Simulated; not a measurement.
# Ir, hcp: geometry optimisation

All numbers below come from an electronic-structure code, DFT, r2SCAN, plane waves (500 eV) with PAW, scalar-relativistic. The PAW files were generated under PBE, with cores re-solved for the functional.

k-point mesh 13×13×7, Fermi-Dirac smearing 0.05 eV, starting moments 1.00 ×2 μB. Cell and atoms relax.

Starting structure:

```
CELL_PARAMETERS angstrom
2.71486 0.00000 0.00000
-1.35743 2.35114 0.00000
0.00000 0.00000 4.43337
ATOMIC_POSITIONS crystal
Ir 0.33333 0.66667 0.25000
Ir 0.66667 0.33333 0.75000
```

**Question.** The pressure at the start is 3.2 GPa. By how much does the volume change?

**Answer.** From 14.15 to 14.27 Å³ per atom, 0.8 %. The final cell has a = 2.727 Å, c = 4.431 Å (c/a = 1.625).

**Question.** How much energy does the relaxation gain?

**Answer.** 1.4 meV per atom.

**Question.** Which magnetic state does it end in?

**Answer.** non-magnetic.

Timing: a run of the r2SCAN relaxation behind this (2 atoms in its input) needed 64 s of wall time on 2 threads of Arm Neoverse V1, with a peak memory of 0.45 GiB. The host was shared, so the time is rough. The program was a development build.
